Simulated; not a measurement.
Forms of BeB: one energy to predict

All numbers below come from an electronic-structure code, DFT PBE, scalar-relativistic, plane waves, PAW. All cells share a 420 eV cutoff and Γ-centred k meshes spaced at most about 0.3 Å⁻¹ (about 0.25 or finer for metals, 2π included). No spin polarisation.

Temperature and zero-point effects are left out. Rows are sorted by volume; energies count from the lowest form computed. Coordination counts B atoms around Be (those within 1.25 times the shortest such distance or 1.15 times the sum of covalent radii, 1.27 where that leaves under three; a plus sign parts nearer from farther groups). The table shows 6 of 7 forms computed.

```csv
row,form,source,atoms,coordination,V (Å³/atom),gap on mesh (eV),ΔE (meV/atom)
1,"caesium chloride type, Pm-3m",invented,2,Be 8,6.9,0,?
2,"NaTl (B32) type, Fd-3m",invented,4,Be 4+6,6.9,0,891
3,P-6m2,invented,6,Be 6,7.1,0,571
4,"CrB type, Cmcm",invented,4,Be 7,7.4,0,0
5,R3m,invented,2,Be 4,7.7,0,758
6,P-6m2,invented,2,Be 6,7.7,0,100
```

The cell of row 1:

Space group Pm-3m (No. 221). a = 2.397 Å, b = 2.397 Å, c = 2.397 Å, α = 90.00°, β = 90.00°, γ = 90.00°
| atom | site | symmetry | x | y | z |
| --- | --- | --- | --- | --- | --- |
| Be | 1a | m-3m | 0.0000 | 0.0000 | 0.0000 |
| B | 1b | m-3m | 0.5000 | 0.5000 | 0.5000 |

**Question.** How far above the lowest form does the open row lie?

**Answer.** 0.63 eV/atom, which puts it above row 3 and below row 5. Counting B atoms around Be, row 1 has Be 8 and the lowest form (row 4) has Be 7. The lowest form (row 4) holds B–B chains (shortest 1.69 Å); in row 1 the shortest B–B distance is 2.40 Å.

An observed structure of this formula, if there is one, may be missing.

Even the lowest of the cells shown lies +0.07 eV/atom against the elements. Cells relaxed within their symmetry can be saddle points. Some types were kept out of the candidates beforehand, so the set may lack a known form.
